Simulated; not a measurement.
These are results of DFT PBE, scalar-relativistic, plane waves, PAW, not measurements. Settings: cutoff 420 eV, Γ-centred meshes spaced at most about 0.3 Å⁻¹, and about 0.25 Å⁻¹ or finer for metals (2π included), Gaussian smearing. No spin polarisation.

All energies are static (0 K, no zero-point motion).

Two forms of GaSi₂ were relaxed alike.

A.

```
Ga Si
1.0
     3.81878    0.00000    0.00000
    -1.90939    3.30716    0.00000
     0.00000    0.00000    4.94714
Ga Si
1 2
Direct
  0.00000 0.00000 0.00000
  0.66667 0.33333 0.74538
  0.66667 0.33333 0.25462
```

B.

```
Ga Si
1.0
     3.71584    0.00000    0.00000
    -1.85792    3.21801    0.00000
     0.00000    0.00000    9.27083
Ga Si
2 4
Direct
  0.33333 0.66667 0.37384
  0.66667 0.33333 0.87384
  0.33333 0.66667 0.06705
  0.66667 0.33333 0.56705
  0.00000 0.00000 0.18410
  0.00000 0.00000 0.68410
```

**Question.** Which would you expect to be lower, and how large is the difference?

**Answer.** B is lower, by 223 meV/atom. A has space group P-6m2 (No. 187), 20.8 Å³/atom and no gap on its mesh; B has space group P6_3mc (No. 186), 18.5 Å³/atom and no gap. Counting Si atoms around Ga (those within 1.25 times the shortest such distance or 1.15 times the sum of covalent radii; the shortest distance is added where it is long for a bond), A has Ga 6 and B has Ga 7 from 2.8 Å. A holds Si–Si chains (shortest 2.43 Å); B holds Si–Si nets (shortest 2.40 Å). The denser one is the lower, and pressure would at first widen the difference. Even the lower one lies +0.23 eV/atom against the reference forms of the elements (uncorrected), so neither is stable at this level. In A, Ga has 6 Si at 2.54 Å; around Si lie 2 Si at 2.43–2.52 Å and 3 Ga at 2.54 Å. In B, around Ga lie 7 Si at 2.77–2.84 Å; around Si on its first site lie 3 Si at 2.40 Å and 4 Ga at 2.79–2.84 Å; Si on its second site has 3 Si at 2.40 Å and 3 Ga at 2.77 Å. Both come from invented guesses.

Cells relaxed within their symmetry can be saddle points.
